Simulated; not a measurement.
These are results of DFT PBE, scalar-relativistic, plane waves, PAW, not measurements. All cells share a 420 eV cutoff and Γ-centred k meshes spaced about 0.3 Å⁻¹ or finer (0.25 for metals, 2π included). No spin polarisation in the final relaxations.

Temperature and zero-point effects are left out. All come from trial cells, and lower structures may exist.

Question: Which of these relaxed structures of Ga2PtS4 is the lowest in energy?
A.

Space group I4/mmm (No. 139). a = 7.797 Å, b = 7.797 Å, c = 6.662 Å, α = 90.00°, β = 90.00°, γ = 90.00°
```csv
atom,site,symmetry,x,y,z
Ga,4d,-4m2,0.0000,0.5000,0.2500
Pt,2a,4/mmm,0.0000,0.0000,0.0000
S,8i,m2m.,0.2983,0.0000,0.0000
```

B.

Space group Cmmm (No. 65). a = 7.367 Å, b = 10.124 Å, c = 3.657 Å, α = 90.00°, β = 90.00°, γ = 90.00°
| atom | site | symmetry | x | y | z |
| --- | --- | --- | --- | --- | --- |
| Ga | 4f | ..2/m | 0.2500 | 0.7500 | 0.5000 |
| Pt | 2a | mmm | 0.0000 | 0.0000 | 0.0000 |
| S | 4i | m2m | 0.5000 | 0.2617 | 0.0000 |
| S | 4h | 2mm | 0.2191 | 0.0000 | 0.5000 |

C.

Space group P-3m1 (No. 164). a = 3.774 Å, b = 3.774 Å, c = 12.856 Å, α = 90.00°, β = 90.00°, γ = 120.00°
```tsv
atom	site	symmetry	x	y	z
Ga	2d	3m.	0.6667	0.3333	0.2725
Pt	1a	-3m.	0.0000	0.0000	0.0000
S	2d	3m.	0.3333	0.6667	0.3498
S	2d	3m.	0.6667	0.3333	0.0914
```

D.

Space group P3m1 (No. 156). a = 3.602 Å, b = 3.602 Å, c = 15.123 Å, α = 90.00°, β = 90.00°, γ = 120.00°
| atom | site | symmetry | x | y | z |
| --- | --- | --- | --- | --- | --- |
| Ga | 1b | 3m. | 0.3333 | 0.6667 | 0.4183 |
| Ga | 1b | 3m. | 0.3333 | 0.6667 | 0.5817 |
| Pt | 1a | 3m. | 0.0000 | 0.0000 | 0.0000 |
| S | 1c | 3m. | 0.6667 | 0.3333 | 0.9197 |
| S | 1b | 3m. | 0.3333 | 0.6667 | 0.0803 |
| S | 1a | 3m. | 0.0000 | 0.0000 | 0.3458 |
| S | 1a | 3m. | 0.0000 | 0.0000 | 0.6542 |

Answer: D. It has space group P3m1 (No. 156); the next, C, with space group P-3m1 (No. 164), lies 105 meV/atom higher. Counting S atoms around Ga and Pt (those within 1.25 times the shortest such distance or 1.15 times the sum of covalent radii), the lowest has Ga 3, Pt 6 and the next has Ga 4, Pt 6.

The k mesh leaves some 4 meV/atom of noise in the energy of each metallic cell. No dispersion correction is applied, so the spacing and binding between layers, chains or molecules are poorly described (P3m1, P-3m1), and this can change margins and order among such cells. Spin–orbit coupling, which can matter for Pt, is left out. With atoms moved at random, P3m1 came back. Without a clear test, and held by symmetry: P-3m1, Cmmm and I4/mmm. Some types were kept out of the candidates beforehand, so the set may lack a known form.

Run times: 8 of the runs behind this (PBE cell relaxation; inputs of 7 atoms) took 13 s to 3.2 min of wall time each (median 55 s), on one thread of Arm Neoverse V1. Launch command: `dft run input.yaml --threads 1 --pin off --max-ram 2560MiB --backend cpu --events-out ev --progress --plain --runs-dir out`. The hosts were shared, and the program was a development build.
